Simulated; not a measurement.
Computed properties of Bi2Se2Te (tetradymite)

All numbers come from a plane-wave code. No magnetic order. The prototype was imposed, so other structures may be more stable.

The cell is tetradymite Bi2Se2Te; cell and atoms were relaxed with r2SCAN+rVV10. Bi has 3 Se at 2.87 Å and 3 Te at 3.23 Å; Se has 3 Bi at 2.87 Å; Te has 6 Bi at 3.23 Å.

Space group R-3m:H (No. 166). a = 4.234 Å, b = 4.234 Å, c = 29.792 Å, α = 90.00°, β = 90.00°, γ = 120.00°
```tsv
atom	site	symmetry	x	y	z
Bi	6c	3m	0.3333	0.6667	0.0711
Se	6c	3m	0.0000	0.0000	0.2117
Te	3a	-3m	0.0000	0.0000	0.0000
```

Relaxed lattice by functional, symmetry kept:
```csv
functional,k mesh,a (Å),c (Å),volume (Å³/atom)
PBE-D3(BJ),8×8×8,4.232,28.967,29.96
r2SCAN+rVV10,6×6×6,4.234,29.792,30.83
PBE-D4,6×6×6,4.229,28.941,29.88
```

Gaps on the r2SCAN+rVV10 cell, each the least over its mesh and the special points:
```json
{"level": "LDA", "k mesh": "8×8×8", "gap (eV)": "0.58", "kind": "direct", "edges": "Γ", "least direct gap (eV)": "0.58"}
{"level": "PBE", "k mesh": "8×8×8", "gap (eV)": "0.70", "kind": "direct", "edges": "Γ", "least direct gap (eV)": "0.70"}
{"level": "PBE+SOC", "k mesh": "8×8×8", "gap (eV)": "0.09", "kind": "direct", "edges": "Γ", "least direct gap (eV)": "0.09"}
{"level": "r2SCAN", "k mesh": "8×8×8", "gap (eV)": "0.99", "kind": "direct", "edges": "Γ", "least direct gap (eV)": "0.99"}
{"level": "HSE06", "k mesh": "4×4×4", "gap (eV)": "1.18", "kind": "direct", "edges": "Γ", "least direct gap (eV)": "1.18"}
{"level": "DDH-PBE0", "k mesh": "4×4×4", "gap (eV)": "0.89", "kind": "direct", "edges": "Γ", "least direct gap (eV)": "0.89"}
{"level": "PBE0", "k mesh": "4×4×4", "gap (eV)": "1.77", "kind": "direct", "edges": "Γ", "least direct gap (eV)": "1.77"}
{"level": "r2SCAN0", "k mesh": "4×4×4", "gap (eV)": "1.95", "kind": "direct", "edges": "Γ", "least direct gap (eV)": "1.95"}
```
PBE, PBE+SOC: smearing of 0.02 eV; the others have fixed occupations.
Wave cutoffs: 420 eV, 500 eV (r2SCAN, r2SCAN0). Gaps under 0.1 eV (PBE+SOC) can't be told from a closed one: the bands may be in normal order or already inverted, which a gap's size doesn't show.

The HSE06 gap is direct at Γ: 1.18 eV. Spin-orbit coupling changes the PBE gap by -0.61 eV, to 0.09 eV.

r2SCAN covers 60 % of the step from PBE to HSE06. For gaps to 0.1 eV, spin-orbit coupling (up to 0.61 eV here) has to be included. All these functionals give a gap of the same kind, direct.

Only the levels marked +SOC include spin-orbit coupling.

Timing: 12 timed runs behind this (inputs of 5 atoms) took 9.5 s to 5 min of wall time each (median 66 s), on 2 threads of AMD EPYC 7R13 (Zen 3), plus one NVIDIA H100 GPU for 6 of the runs. For example: LDA single point, 9.5 s on 2 threads; PBE-D4 relaxation, 17 s on 2 threads; r2SCAN single point, 22 s on 2 threads; r2SCAN+rVV10 relaxation, 85 s on 2 threads; HSE06 single point, 88 s on one NVIDIA H100 GPU, with 2 threads; r2SCAN0 single point, 2.2 min on one NVIDIA H100 GPU, with 2 threads. Each time covers all that its run computed. The hosts were shared with other jobs. The program was a development build.
